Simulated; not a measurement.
Computed with DFT PBE, scalar-relativistic, plane waves, PAW. All cells share a 420 eV cutoff and Γ-centred k meshes spaced at most about 0.3 Å⁻¹ (about 0.25 or finer for metals, 2π included). No spin polarisation.

These are static total energies at zero pressure.

Problem. Order these relaxed structures of Ta₃AlN₄ by energy, lowest first, with the energy over the lowest of them.
A.

```
CELL_PARAMETERS angstrom
4.38045 0.00000 0.00000
0.00000 4.38045 0.00000
0.00000 0.00000 4.38045
ATOMIC_POSITIONS crystal
Ta 0.00000 0.00000 0.50000
Ta 0.50000 0.00000 0.00000
Ta 0.00000 0.50000 0.00000
Al 0.50000 0.50000 0.50000
N 0.50000 0.50000 0.00000
N 0.00000 0.50000 0.50000
N 0.50000 0.00000 0.50000
N 0.00000 0.00000 0.00000
```

B.

```
CELL_PARAMETERS angstrom
-2.18739 2.18739 4.34208
2.18739 -2.18739 4.34208
2.18739 2.18739 -4.34208
ATOMIC_POSITIONS crystal
Ta 0.75000 0.25000 0.50000
Ta 0.50000 0.50000 0.00000
Ta 0.25000 0.75000 0.50000
Al 0.00000 0.00000 0.00000
N 0.00000 0.50000 0.50000
N 0.77621 0.77621 0.00000
N 0.50000 0.00000 0.50000
N 0.22379 0.22379 0.00000
```

C.

```
CELL_PARAMETERS angstrom
3.08082 0.00000 0.00000
0.00000 3.08082 0.00000
0.00000 0.00000 8.74526
ATOMIC_POSITIONS crystal
Ta 0.00000 0.00000 0.75557
Ta 0.50000 0.50000 0.00000
Ta 0.00000 0.00000 0.24443
Al 0.50000 0.50000 0.50000
N 0.00000 0.00000 0.00000
N 0.50000 0.50000 0.27082
N 0.00000 0.00000 0.50000
N 0.50000 0.50000 0.72918
```

Solution. C (0 meV/atom), B (39 meV/atom), A (117 meV/atom). Forms: C P4/mmm; B I4/mmm; A Pm-3m. Counting N atoms around Al and Ta (those within 1.25 times the shortest such distance or 1.15 times the sum of covalent radii, 1.27 where that leaves under three; a plus sign parts nearer from farther groups; a slash parts the counts of unlike sites): C has Ta 6, Al 6; B has Ta 4+2/6, Al 2+4; A has Ta 6, Al 6. All come from invented guesses. The lowest form computed isn't among them: it has Ta and Al ordered on tungsten carbide sites, space group P-6m2 (No. 187), 10.5 Å³/atom and lies 132 meV/atom below the best shown.

Spin–orbit coupling, which can matter for Ta, is left out. Cells relaxed within their symmetry can be saddle points. Some types were kept out of the candidates beforehand, so the set may lack a known form.
